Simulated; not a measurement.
**Stability checks on a candidate for Zn3CdTe4**

The cell was found from a structure generator's guess, not taken from experiment.

Computed with an electronic-structure code, DFT PBE, scalar-relativistic, plane waves, PAW. The final run on the 8-atom cell used 420 eV, a Γ-centred 4×4×4 mesh, 0.02 eV smearing and no spin polarisation.

```
Zn Cd Te
1.0
     6.28757    0.00000    0.00000
     0.00000    6.28757    0.00000
     0.00000    0.00000    6.28757
Zn Cd Te
3 1 4
Cartesian
  3.1438 0.0000 0.0000
  0.0000 0.0000 3.1438
  0.0000 3.1438 0.0000
  3.1438 3.1438 3.1438
  4.7744 1.5132 4.7744
  4.7744 4.7744 1.5132
  1.5132 1.5132 1.5132
  1.5132 4.7744 4.7744
```

Energies over the elements count from the elements' standard structures at the same level, with no fitted energy shifts.

**Question.** These tests were run: energy against the elements; phonons at Γ; elastic tensor. What do they show?

**Answer.**

```json
{"test": "energy against the elements", "result": "−0.457 eV/atom"}
{"test": "phonons at Γ", "result": "lowest optical mode 44 cm⁻¹"}
{"test": "elastic tensor", "result": "least eigenvalue 25 GPa"}
```

It fails none of these tests. Other phases of the system weren't compared here, so this isn't yet thermodynamic stability. Phonons away from Γ weren't computed.

Spin–orbit coupling, which can matter for Te, is left out. The reference form of Te is held partly by dispersion forces, which this level lacks. The run for the phonons used a 4×4×4 k mesh. The run for the elastic tensor used a 4×4×4 k mesh.

Wall times, where recorded: PBE single point (8 atoms), 4.5 s; PBE cell relaxation (8 atoms), 12 s; PBE phonon run, 4.7 min; PBE elastic-constant run (8 atoms), 5 min. They ran on 4 threads of Arm Neoverse V1. Launch command: `dft run input.yaml --threads 4 --pin off --max-ram 8192MiB --backend cpu --events-out ev --progress --plain --runs-dir out`. The times give a sense of scale, and aren't a controlled comparison. The hosts were shared with other jobs. The program was a development build.
